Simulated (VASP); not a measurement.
**VASP inputs for MgZnO2 (ordered alloy on rocksalt lattice)**

INCAR

```
LWAVE = .FALSE.
LELF = .TRUE.
NBANDS = 21
LREAL = .FALSE.
EDIFF = 1E-7
IBRION = -1
SIGMA = 0.02
LASPH = .TRUE.
NELM = 120
PREC = Accurate
GGA = PE
ISMEAR = -1
NSW = 0
ISIF = 2
LCHARG = .TRUE.
ENCUT = 520
```

KPOINTS

```
KPOINTS created by Atomic Simulation Environment
0
Gamma
10 10 10
0 0 0
```

KPOINTS_OPT

```
special points
10
Reciprocal
0.0000000000 0.0000000000 0.0000000000 1
0.5000000000 0.0000000000 0.0000000000 1
0.5000000000 0.1877154347 -0.1877154347 1
0.8122845653 0.5000000000 0.1877154347 1
0.5000000000 0.5000000000 0.5000000000 1
0.3438577173 0.0000000000 -0.3438577173 1
0.6561422827 0.3438577173 0.0000000000 1
0.5000000000 0.5000000000 0.0000000000 1
0.6561422827 0.6561422827 0.1877154347 1
0.8122845653 0.3438577173 0.3438577173 1
```

POSCAR

```
Mg Zn O
 1.0000000000000000
     1.5003450393742246    0.8662246123435662    4.8749655302334345
    -1.5003450393742246    0.8662246123435662    4.8749655302334345
     0.0000000000000000   -1.7324492247365180    4.8749655302246593
 Mg  Zn  O
   1   1   2
Cartesian
  1.5003450393742246  0.8662246123435662  4.8749655302334345
 -0.0000000000000000 -0.0000000000246928  7.3124482953457628
 -0.0000000000000000 -0.0000000000124577  3.6891902134873131
  0.0000000000000000 -0.0000000000369277 10.9357063772042107
```

VASP ran with the recommended PBE PAW datasets (26 valence electrons in the cell).

Question: Estimate the main results of this run.

Answer: gap between bands v and c 2.65 eV; least direct gap 2.98 eV; pressure 7.0 GPa; largest force 0.20 eV/Å.

Band v is the last that the valence electrons fill when counted band by band, and c is the next. Levels in eV from the top of v:

| point | v−1 | v | c | c+1 |
| --- | --- | --- | --- | --- |
| Γ | -0.33 | -0.33 | 2.65 | 6.59 |
| L | -1.18 | -0.62 | 7.22 | 8.20 |
| B1 | -0.94 | -0.73 | 7.64 | 9.29 |
| B | -0.94 | -0.73 | 7.64 | 9.29 |
| Z | 0.00 | 0.00 | 4.97 | 5.88 |
| X | -0.94 | -0.76 | 7.71 | 9.31 |
| Q | -0.94 | -0.76 | 7.71 | 9.31 |
| F | -0.24 | -0.14 | 6.36 | 6.56 |

The PBE single point behind this (4 atoms in its input) took 3.1 min on one MPI rank of Intel Xeon Platinum 8488C. Command: `mpirun -np 1 vasp_std`. The host was shared with other jobs.
